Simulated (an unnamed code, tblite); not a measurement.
CsCl: GFN1-xTB, run from Python

These are simulated results from tblite 0.8.0, not measurements. The cell was built from a prototype and was relaxed with r2SCAN in plane waves (unnamed code). Not every such cell is a known phase. All runs are without spin polarisation.

It is hexagonal, P6_3/mmc (No. 194); conventional cell a = 5.939 Å, c = 6.954 Å, 53.10 Å³ an atom. Around Cs lie 5 Cl at 3.43–3.48 Å; around Cl lie 5 Cs at 3.43–3.48 Å.

tblite solves periodic systems at the zone centre alone, so the script builds a cluster of 2×2×2 conventional cells (32 atoms), which folds in a coarse mesh of k points.

Input script:

```python
import json
from ase import Atoms
from ase.build import make_supercell
from ase.units import Bohr, GPa, Hartree
from tblite.interface import Calculator

atoms = Atoms(['Cs', 'Cs', 'Cl', 'Cl'],
              cell=[[5.93860727, 0.0, 0.0], [-2.96930364, 5.14298476, 0.0], [0.0, 0.0, 6.95420912]],
              scaled_positions=[[0.333333333, 0.666666667, 0.25], [0.666666667, 0.333333333, 0.75], [0.666666667, 0.333333333, 0.25], [0.333333333, 0.666666667, 0.75]],
              pbc=True)
cluster = make_supercell(atoms, [[2, 0, 0], [0, 2, 0], [0, 0, 2]])
calc = Calculator('GFN1-xTB', cluster.numbers, cluster.positions / Bohr, lattice=cluster.cell[:] / Bohr, periodic=cluster.pbc)
calc.set('temperature', 0.02 / Hartree)
calc.set('max-iter', 150)
res = calc.singlepoint()
levels = res.get('orbital-energies') * Hartree
nv = round(res.get('orbital-occupations').sum() / 2)
cells = len(cluster) // len(atoms)
out = {'energy_per_cell': res.get('energy') * Hartree / cells, 'homo': levels[nv - 1], 'lumo': levels[nv],
       'stress': (-res.get('virial') * Hartree / cluster.get_volume() / GPa).tolist(), 'charges': res.get('charges')[:len(atoms)].tolist(), 'electrons': 2 * nv / cells}
json.dump(out, open('results.json', 'w'))
for key, value in out.items():
    print(key, value)
```

Command: `python run.py`.

The log:

```
------------------------------------------------------------
  cycle        total energy    energy error   density error
------------------------------------------------------------
      1     -75.16313007308  -7.5073393E+01   6.1112919E-01
      2     -71.63759387482   3.5255362E+00   3.8420817E-01
      3      3592.627586708   3.6642652E+03   2.6736121E+00
      4     -65.79758072386  -3.6584252E+03   1.2101490E-01
      5     -72.80661347160  -7.0090327E+00   6.7500751E-02
      6     -74.64898830538  -1.8423748E+00   3.6799204E-02
      7     -74.99624914021  -3.4726083E-01   2.5932177E-02
      8     -75.02266458072  -2.6415441E-02   2.4308059E-02
      9     -75.22827021539  -2.0560563E-01   5.6551096E-03
     10     -75.23592112278  -7.6509074E-03   1.6727107E-03
     11     -75.23663838737  -7.1726459E-04   4.1596484E-04
     12     -75.23668376647  -4.5379095E-05   3.7862490E-05
     13     -75.23668459114  -8.2467632E-07   3.4735128E-06
------------------------------------------------------------

energy_per_cell -255.91180845039457
homo 33.00040048751154
lumo 36.39304408157401
stress [[-2.411452493317048, -0.006451713827127812, -0.0008992657909051515], [-0.006451713827127798, -2.4189022965863347, 0.0005191913450267151], [-0.0008992657909051504, 0.0005191913450267179, -2.590406411453283]]
charges [0.8139770088537825, 0.8165793259752793, -0.8148506142480183, -0.8152574288688037]
electrons 16.0
```

The cycle table is in hartree for the whole cluster, and the lines after it are in eV (the energy for one cell). The printed stress is in GPa and positive in compression, and the pressure is its mean diagonal.

GFN1-xTB gives a gap of 3.39 eV. On the same cell, plane-wave PBE (unnamed code, 6×6×4 k points and the special points) gives a gap of 4.49 eV and r2SCAN a gap of 5.09 eV; on shared hosts these took about 3.6 and 8.9 core-seconds on the 4-atom cell. Spin-orbit coupling, left out in all these runs, can cut or reorder the gap by tenths of an eV, up to about 1 eV with Pb or Bi. xTB was fitted to molecules, so gaps, charges and pressures of solids can be far off, and the gap also depends on the size of the cluster.

The same script was run on cells scaled at fixed shape and fractional coordinates:

```csv
volume (Å³/atom),energy (meV/atom),"pressure (GPa, positive in compression)",gap (eV)
46.73,-104.2,-2.77,3.85
49.91,-50.6,-2.62,3.61
53.10,0.0,-2.47,3.39
56.29,47.9,-2.35,3.20
59.47,88.3,-2.24,3.04
```

The minimum lies beyond the smallest of these volumes.

xTB was fitted mostly to molecules, and a small cluster samples few k points, so gaps, pressures and kinks along a curve can be far from a solid's.

Spin-orbit coupling is left out.
